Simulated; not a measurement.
Geometry optimisation: input, command and trajectory.

```yaml
crystal:
  lattice:
    - [2.9309506828, 0.0, 0.0]
    - [-1.4654753414, 2.5382777486, 0.0]
    - [0.0, 0.0, 4.7890180386]
  atoms:
    - { symbol: Cr, position: [0.0, 0.0, 0.0], spin: 2.33 }
    - { symbol: "N", position: [0.6666666667, 0.3333333333, 0.25] }
    - { symbol: Cr, position: [0.3333333333, 0.6666666667, 0.5], spin: 2.33 }
    - { symbol: "N", position: [0.6666666667, 0.3333333333, 0.75] }
basis:
  ecutwfc: 420
kpoints:
  mp_grid: { grid: [12, 12, 9] }
hamiltonian:
  xc: pbe
scf:
  occupations: { method: gaussian, width: 0.1 }
output:
  forces: true
  stress: true
  eigenvalues: true
  populations: true
magnetization:
  spin_polarized: true
relax:
  adjacent_minimum: "off"
  f_tol: 0.01
  max_steps: 45
  cell: { stress_tol: 0.05 }
```

```bash
dft run input.yaml --threads 2 --pin off --max-ram 4096MiB --backend cpu --events-out ev --progress --plain --runs-dir out
```

Computed with DFT PBE, scalar-relativistic, plane waves, PAW.

Of 9 frames 9 are shown, positions in Å and forces in eV/Å; the SCF threshold varies from step to step. Steps run on the plane waves of an earlier cell, with a Pulay correction in the pressure. The basis is chosen afresh for the last frame, the zero of the energies, and can be on the way; energy and pressure step there, also at an unchanged geometry.

```xyz
4
Lattice="2.9310 0.0000 0.0000 -1.4655 2.5383 0.0000 0.0000 0.0000 4.7890" Properties=species:S:1:pos:R:3:forces:R:3 pbc="T T T" step=1 free_energy_over_end_meV_per_atom=158.36 pressure_GPa=-17.87
Cr    0.0000    0.0000    0.0000    0.0000    0.0000    0.0000
N     1.4655    0.8461    1.1973    0.0000    0.0000    0.0000
Cr    0.0000    1.6922    2.3945    0.0000    0.0000    0.0000
N     1.4655    0.8461    3.5918    0.0000    0.0000    0.0000
4
Lattice="2.8041 0.0000 0.0000 -1.4021 2.4284 0.0000 0.0000 0.0000 5.0189" Properties=species:S:1:pos:R:3:forces:R:3 pbc="T T T" step=2 free_energy_over_end_meV_per_atom=29.94 pressure_GPa=-13.19
Cr    0.0000    0.0000    0.0000    0.0000    0.0000    0.0000
N     1.4021    0.8095    1.2547    0.0000    0.0000    0.0000
Cr    0.0000    1.6190    2.5094    0.0000    0.0000    0.0000
N     1.4021    0.8095    3.7641    0.0000    0.0000    0.0000
4
Lattice="2.6591 0.0000 0.0000 -1.3295 2.3028 0.0000 0.0000 0.0000 5.0750" Properties=species:S:1:pos:R:3:forces:R:3 pbc="T T T" step=3 free_energy_over_end_meV_per_atom=20.81 pressure_GPa=16.48
Cr    0.0000    0.0000    0.0000    0.0000    0.0000    0.0000
N     1.3295    0.7676    1.2687    0.0000    0.0000    0.0000
Cr    0.0000    1.5352    2.5375    0.0000    0.0000    0.0000
N     1.3295    0.7676    3.8062    0.0000    0.0000    0.0000
4
Lattice="2.7314 0.0000 0.0000 -1.3657 2.3655 0.0000 0.0000 0.0000 5.0670" Properties=species:S:1:pos:R:3:forces:R:3 pbc="T T T" step=4 free_energy_over_end_meV_per_atom=0.24 pressure_GPa=-1.66
Cr    0.0000    0.0000    0.0000    0.0000    0.0000    0.0000
N     1.3657    0.7885    1.2667    0.0000    0.0000    0.0000
Cr    0.0000    1.5770    2.5335    0.0000    0.0000    0.0000
N     1.3657    0.7885    3.8002    0.0000    0.0000    0.0000
4
Lattice="2.7224 0.0000 0.0000 -1.3612 2.3577 0.0000 0.0000 0.0000 5.0727" Properties=species:S:1:pos:R:3:forces:R:3 pbc="T T T" step=5 free_energy_over_end_meV_per_atom=-0.29 pressure_GPa=-0.01
Cr    0.0000    0.0000    0.0000    0.0000    0.0000    0.0000
N     1.3612    0.7859    1.2682    0.0000    0.0000    0.0000
Cr    0.0000    1.5718    2.5364    0.0000    0.0000    0.0000
N     1.3612    0.7859    3.8046    0.0000    0.0000    0.0000
4
Lattice="2.7226 0.0000 0.0000 -1.3613 2.3579 0.0000 0.0000 0.0000 5.0718" Properties=species:S:1:pos:R:3:forces:R:3 pbc="T T T" step=6 free_energy_over_end_meV_per_atom=-0.29 pressure_GPa=0.00
Cr    0.0000    0.0000    0.0000    0.0000    0.0000    0.0000
N     1.3613    0.7860    1.2679    0.0000    0.0000    0.0000
Cr    0.0000    1.5719    2.5359    0.0000    0.0000    0.0000
N     1.3613    0.7860    3.8038    0.0000    0.0000    0.0000
4
Lattice="2.7226 0.0000 0.0000 -1.3613 2.3579 0.0000 0.0000 0.0000 5.0718" Properties=species:S:1:pos:R:3:forces:R:3 pbc="T T T" step=7 free_energy_over_end_meV_per_atom=0.04 pressure_GPa=0.02
Cr    0.0000    0.0000    0.0000    0.0000    0.0000    0.0000
N     1.3613    0.7860    1.2679    0.0000    0.0000    0.0000
Cr    0.0000    1.5719    2.5359    0.0000    0.0000    0.0000
N     1.3613    0.7860    3.8038    0.0000    0.0000    0.0000
4
Lattice="2.7206 0.0000 0.0000 -1.3603 2.3561 0.0000 0.0000 0.0000 5.0788" Properties=species:S:1:pos:R:3:forces:R:3 pbc="T T T" step=8 free_energy_over_end_meV_per_atom=0.00 pressure_GPa=0.02
Cr    0.0000    0.0000    0.0000    0.0000    0.0000    0.0000
N     1.3603    0.7854    1.2697    0.0000    0.0000    0.0000
Cr    0.0000    1.5707    2.5394    0.0000    0.0000    0.0000
N     1.3603    0.7854    3.8091    0.0000    0.0000    0.0000
4
Lattice="2.7206 0.0000 0.0000 -1.3603 2.3561 0.0000 0.0000 0.0000 5.0788" Properties=species:S:1:pos:R:3:forces:R:3 pbc="T T T" step=9 free_energy_over_end_meV_per_atom=0.00 pressure_GPa=0.02
Cr    0.0000    0.0000    0.0000    0.0000    0.0000    0.0000
N     1.3603    0.7854    1.2697    0.0000    0.0000    0.0000
Cr    0.0000    1.5707    2.5394    0.0000    0.0000    0.0000
N     1.3603    0.7854    3.8091    0.0000    0.0000    0.0000
```

The run took 52 s on 2 threads of Arm Neoverse V2, on a shared host, peak memory 0.44 GiB.

Moments started parallel, and an antiferromagnetic order may lie lower.